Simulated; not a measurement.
Method: DFT PBE, scalar-relativistic, plane waves, PAW. All cells share a 420 eV cutoff and Γ-centred k meshes spaced at most about 0.3 Å⁻¹ (about 0.25 or finer for metals, 2π included). No spin polarisation.

Each guess is relaxed in cell and atoms at zero pressure, on a coarse mesh first where it starts far from rest and then on a converged one. The steps can't lower the symmetry of the start, but it can rise. Energies are static (0 K, no zero-point motion).

Two unrelaxed guesses for Be₂SbP₃:

A.

```
Be Sb P
1.0
     6.62878    0.00000    0.00000
    -3.31439    5.74069    0.00000
     0.00000    0.00000    5.31762
Be Sb P
4 2 6
Direct
  0.00000 0.00000 0.00000
  0.00000 0.50000 0.00000
  0.50000 0.00000 0.00000
  0.50000 0.50000 0.00000
  0.66667 0.33333 0.64265
  0.33333 0.66667 0.35735
  0.83053 0.16947 0.21435
  0.83053 0.66107 0.21435
  0.33893 0.16947 0.21435
  0.66107 0.83053 0.78565
  0.16947 0.83053 0.78565
  0.16947 0.33893 0.78565
```

B.

```
Be Sb P
1.0
     2.51225   -3.86150    0.00000
     2.51225    3.86150    0.00000
     0.00000    0.00000    5.94554
Be Sb P
2 1 3
Direct
  0.34098 0.65902 0.00000
  0.65902 0.34098 0.00000
  0.00000 0.00000 0.50000
  0.63806 0.36194 0.50000
  0.36194 0.63806 0.50000
  0.00000 0.00000 0.00000
```

**Question.** Which guess leads to the lower structure, and by how much?

**Answer.** A ends lower, by 233 meV/atom. A: P-3m1 at 16.9 Å³/atom → P-3m1 at 17.6 Å³/atom; B: Cmmm at 19.2 Å³/atom → Cmmm at 16.2 Å³/atom. Counting P atoms around Be and Sb (those within 1.25 times the shortest such distance or 1.15 times the sum of covalent radii; a plus sign parts nearer from farther groups; a slash parts the counts of unlike sites), the end of A has Be 4/6, Sb 3 and the end of B has Be 3, Sb 2+6. The end of B holds P–P pairs (shortest 2.37 Å); in the end of A the shortest P–P distance is 2.94 Å. End of A. Conventional cell: a = 6.739 Å, c = 5.360 Å. Around Be on a site of symmetry -3m lie 6 P at 2.31 Å; around Sb lie 3 P at 2.68 Å and 3 Be at 3.05 Å; P has 2 Be at 2.16 Å, 1 Be at 2.31 Å and 1 Sb at 2.68 Å; 1 more site not described. End of B. Conventional cell: a = 5.059 Å, b = 7.794 Å, c = 4.945 Å. Be is surrounded by 1 P at 2.34 Å, 2 P at 2.50 Å, 2 Be at 2.65 Å and 2 P at 2.97 Å; Sb is surrounded by 2 P at 2.47 Å and 6 P at 2.71–2.79 Å; P on a site of symmetry m2m has 1 P at 2.37 Å, 2 Be at 2.50 Å, 3 Sb at 2.71–2.79 Å and 2 P at 2.95 Å; 1 more site not described.

Cells without such a test can be saddle points. Shaken at random and relaxed again, the end of B falls into a cell with space group P1 (No. 1), 0.55 eV/atom lower and the lowest form computed, so it is a saddle point or a shallow minimum. Even the lowest of the cells shown lies +0.26 eV/atom against the elements. No dispersion correction is applied, so the spacing and binding between layers, chains or molecules are poorly described (P-3m1), and this can change margins and order among such cells. Spin–orbit coupling, which can matter for Sb, is left out. Some structure types and database cells were kept out of the candidates from the start, so a known form may be missing.
